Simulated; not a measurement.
Ta started on a Sn site next to a Sr vacancy in cubic perovskite SrSnO3, 9 atoms, charge −1

A calculation with the program (PAW, plane waves); the settings stand in the input.

The input as it was run:

```yaml
accuracy: low
crystal:
  lattice:
    - [8.116700, 0.000000, 0.000000]
    - [0.000000, 4.058350, 0.000000]
    - [0.000000, 0.000000, 4.058350]
  atoms:
    - { symbol: Sr, position: [0.502665, 0.004352, 0.009721] }
    - { symbol: Ta, position: [0.237061, 0.493231, 0.523303] }
    - { symbol: Sn, position: [0.756093, 0.510297, 0.496632] }
    - { symbol: O, position: [0.247759, 0.502437, 0.004528] }
    - { symbol: O, position: [0.760935, 0.524245, 0.992097] }
    - { symbol: O, position: [0.992811, 0.485420, 0.505944] }
    - { symbol: O, position: [0.490611, 0.495530, 0.507773] }
    - { symbol: O, position: [0.262020, 0.986498, 0.492990] }
    - { symbol: O, position: [0.752396, 0.991936, 0.495197] }
kpoints:
  mp_grid: { grid: [2, 2, 2], shift: [0.5, 0.5, 0.5] }
hamiltonian:
  xc: pbesol
total_charge: -1
scf:
  occupations: { method: fermi_dirac, width: 0.01 }
  max_iter: 9
output:
  forces: true
  eigenvalues: true
  stress: true
```

Started with:

```sh
dft run in.yaml --threads 7 --pin off --max-ram 13300MiB --runs-dir r --events-out ev --progress --plain
```

The end of the output:

```
SCF iter   2: F=—  HF=-22611.500427 eV  |F-HF|=—  |Δ(HF+E_count)|=   5.43e-1  Δρ=1.41e-2  dr2=3.04e-1  ethr=1.77e-3  ⟨swp⟩=3.0  Hψ=356  notcnv=0  defer=20
SCF iter   3: F=—  HF=-22611.409090 eV  |F-HF|=—  |Δ(HF+E_count)|=   9.13e-2  Δρ=5.74e-3  dr2=8.81e-2  ethr=4.10e-4  ⟨swp⟩=3.0  Hψ=252  notcnv=0  defer=4
automatic band count: iteration 3 solves 42 bands in place of 46: the levels show a gap, and the empty bands left out lie too high to hold charge; the band table lists the bands solved (type scf.n_extra_bands for more)
SCF iter   4: F=—  HF=-22611.378583 eV  |F-HF|=—  |Δ(HF+E_count)|=   3.05e-2  Δρ=2.26e-3  dr2=9.29e-3  ethr=1.19e-4  ⟨swp⟩=3.0  Hψ=305  notcnv=0  defer=4
SCF iter   5: F=—  HF=-22611.377594 eV  |F-HF|=—  |Δ(HF+E_count)|=   9.89e-4  Δρ=2.09e-3  dr2=6.60e-3  ethr=1.26e-5  ⟨swp⟩=3.0  Hψ=328  notcnv=0  defer=4
SCF iter   6: F=—  HF=-22611.376704 eV  |F-HF|=—  |Δ(HF+E_count)|=   8.90e-4  Δρ=4.48e-4  dr2=3.66e-4  ethr=8.92e-6  ⟨swp⟩=2.5  Hψ=254  notcnv=0  defer=4
SCF iter   7: F=—  HF=-22611.376997 eV  |F-HF|=—  |Δ(HF+E_count)|=   2.93e-4  Δρ=3.54e-4  dr2=1.80e-4  ethr=4.95e-7  ⟨swp⟩=9.5  Hψ=862  notcnv=0
SCF iter   8: F=—  HF=-22611.377066 eV  |F-HF|=—  |Δ(HF+E_count)|=   6.92e-5  Δρ=1.26e-4  dr2=2.56e-5  ethr=2.44e-7  ⟨swp⟩=4.0  Hψ=706  notcnv=0
SCF iter   9: F=—  HF=-22611.377115 eV  |F-HF|=—  |Δ(HF+E_count)|=   4.87e-5  Δρ=4.90e-5  dr2=4.09e-6  ethr=3.45e-8  ⟨swp⟩=7.2  Hψ=986  notcnv=0
automatic band count: iteration 9 solves 46 bands in place of 42: the SCF can't look for a level among the bands left out, or has no iteration left to take one in, so it keeps every band
Error: did not converge after 9 iterations: dr2 = 4.09e-6 (threshold 1.00e-7), under the density mixer `msr1`, which `scf.mixing.algorithm: auto` chose by the deck's other keys (type `scf.mixing.algorithm: msr1` to keep it); raise `scf.max_iter`, which need not help a stalled SCF, or adjust the mixing (`scf.mixing`) or, under a smearing, its width (`scf.occupations.width`, in either direction: ano
```

The run did not converge.

Timing: the PBEsol single point behind this (9 atoms in its input) lasted 1 s of wall time on 7 threads of Arm Neoverse V2. The host was shared with other jobs. The program was a development build.
